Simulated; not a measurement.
TiO2, ZrO2, HfO2: one prototype (cubic fluorite sites, Fm-3m), with Ti, Zr, Hf on the same site. Each was relaxed with r2SCAN, and the gaps are read on those cells (d direct, i indirect). No spin polarisation and no zero-point or thermal terms; whether a cell exists isn't addressed.

```
compound  a (Å)   gap, PBE (eV)  gap, r2SCAN (eV)  gap, HSE06 (eV)  mean ε∞, r2SCAN                     G0W0@PBE gap (eV)
    TiO2  4.794  1.14 i (X → Γ)    1.51 i (X → Γ)   2.63 i (X → Γ)              8.8  2.23 (82 empty bands, 120 eV, 6×6×6)
    ZrO2  5.089  3.36 i (X → Γ)    3.89 i (X → Γ)   4.98 i (X → Γ)              5.3  4.70 (98 empty bands, 120 eV, 6×6×6)
    HfO2  5.058      3.80 d (X)        4.30 d (X)       5.41 d (X)              4.9  5.12 (96 empty bands, 120 eV, 6×6×6)
```
G0W0 gaps are PBE's gap plus the shift on the mesh. G0W0 values are finite-basis, finite-mesh values.

From TiO2 to ZrO2, a changes by +0.295 Å and the HSE06 gap by +2.35 eV. From ZrO2 to HfO2, a changes by -0.031 Å and the HSE06 gap by +0.43 eV.

No spin-orbit coupling is included; it can move band edges with weight on the heavy atoms by tenths of an eV.

The meshes of the hybrids are coarse, so their gaps aren't converged to the digits shown.

Cost: 21 timed runs behind this (inputs of 3 atoms) took 0.91 s to 1.7 min of wall time each (median 5.6 s), on 2 threads of AMD EPYC 7R13 (Zen 3), plus one NVIDIA H100 GPU for 6 of the runs. The hosts were shared, so the times are rough. The program was a development build.
